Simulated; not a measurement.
## How well defined is a computed U? GdMg$_{3}$ by linear response

```
Gd Mg
1.0
     0.00000    3.65500    3.65500
     3.65500    0.00000    3.65500
     3.65500    3.65500    0.00000
Gd Mg
1 3
Direct
  0.00000 0.00000 0.00000
  0.50000 0.50000 0.50000
  0.25000 0.25000 0.25000
  0.75000 0.75000 0.75000
```

Plane waves and PAW, scalar-relativistic (no spin–orbit coupling), 6×6×6 k-mesh, space group Fm-3m; spin: collinear, parallel start. U acts on the Gd 4f shell and is computed by perturbation theory on the q mesh given, once.

Problem. What U results, and how much does the protocol matter?

Solution. 
```json
{"functional": "PBE", "mode": "one shot", "start": "U = 0", "q mesh": "2×2×2", "projectors": "all electron orthogonalised atomic", "cutoff (eV)": "420", "U (eV)": "Gd 4f: 4.51", "occupation in the last response cycle": "7.12", "gap with U": "zero (metallic on this mesh)", "largest moment with U (μB)": "7.17"}
{"functional": "PBE", "mode": "one shot", "start": "U = 0", "q mesh": "2×2×2", "projectors": "orthogonalised atomic", "cutoff (eV)": "420", "U (eV)": "Gd 4f: 3.87", "occupation in the last response cycle": "7.13", "gap with U": "zero (metallic on this mesh)", "largest moment with U (μB)": "7.17"}
```

U is the difference of the inverse responses of the shell's occupation to a shift of its level, χ0⁻¹ − χ⁻¹. For the run that gives 3.87 eV: 1/(-0.4105) − 1/(-0.1585) = -2.44 + 6.31 = 3.87 eV. χ0 is the response at fixed potentials; the self-consistent χ is smaller in size, because the electrons' repulsion opposes the change. With all else alike, changing the projectors from all electron orthogonalised atomic to orthogonalised atomic moves U by -0.64 eV. The values for Gd 4f spread over 0.6 eV, so a U holds for its own projectors and protocol alone. Of 5 runs of this kind 3 are left out: 1 didn't converge, 1 repeats the settings of a row above, 1 is in doubt (a U out of range, a response too weak to invert, a state that may not be the lowest or a known fault).

Caveats: filled bands differ between k-points; near a full or half-full shell U depends strongly on the state from which it is measured; only parallel moments were run, and the real order may differ; the cell was built on a prototype listed for this compound, which may not be its ambient form; the q mesh wasn't varied.

Both runs describe the same 4f shell: the occupations, 7.12 and 7.13, are almost equal, and the largest moment is 7.17 μB in each. This fits trivalent Gd with a half-filled, fully spin-polarised 4f shell. The small excess in the moment probably comes from Gd 5d states polarised by exchange with the 4f electrons. The difference between 4.51 and 3.87 eV therefore suggests a change in how the response is measured rather than a different electronic configuration. With the majority 4f states filled and the minority states nearly empty, the response depends largely on hybridisation tails, which the two projectors weigh differently.

Either value is far below the bare 4f repulsion, as expected when mobile Gd 5d, 6s and Mg sp electrons screen a change in the 4f charge. The moment can't decide between the two values, since a half-filled shell is already saturated by exchange. The energies of the occupied and empty 4f states would be a more sensitive test.

Cost: of two timed runs behind this (inputs of 4 atoms), the shorter took 38 s of wall time and the longer 40 s, on 4 threads of Arm Neoverse V1. Launch command: `dft run input.yaml --threads 4 --pin off --max-ram 6144MiB --backend cpu --events-out ev --progress --plain --runs-dir out`. The hosts were shared, and the program was a development build.
